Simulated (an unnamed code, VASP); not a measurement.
**One calculation of HgS, two programs**

```
Hg S
1.0
     3.76393    0.00000    0.00000
    -1.88196    3.25966    0.00000
     0.00000    0.00000    3.42050
Hg S
1 1
Direct
  0.00000 0.00000 0.00000
  0.33333 0.66667 0.50000
```

Change from the starting cell: volume scaled by 0.94.

Alike in both runs: task single point; functional PBE; k mesh 8 × 8 × 8; occupations fermi-dirac, width 0.05 eV; no spin polarisation.

```csv
,VASP,unnamed code
version,VASP 6.6.1,unnamed code
potentials or method,"VASP PAW PBE potentials, release 64 (Hg, S)",unnamed-code PAW
plane-wave cutoff (eV),520,420
valence electrons in the cell,18,26
```

```tsv
	VASP	unnamed code	unnamed code less VASP
gap on the k mesh at the Fermi level (eV)	none	none	-
pressure (GPa)	4.8	4.4	-0.40
largest component of the traceless stress (GPa)	0.73	0.64	-0.093
```

A gap of «none» marks a metal or a gap that the smearing closes. The two sets of potentials don't hold the same shells in valence.

Spin-orbit coupling is left out, which matters for the levels of Hg.

Time and hardware:

|  | VASP | unnamed code |
| --- | --- | --- |
| wall time | not given | 2.5 s |
| run on | 1 core | 1 thread |
| processor | Intel Xeon Platinum 8488C (Sapphire Rapids) | Intel Xeon at 2.3 GHz |
| launch command | `mpirun -np 1 vasp_std > vasp.out` | `dft run input.yaml --threads 1 --pin off --max-ram 3584MiB --backend cpu --events-out ev --progress --plain --runs-dir out` |

Each run was timed once on a shared host, so it is rough. A time includes anything else that the run computed. The unnamed code was a development build.
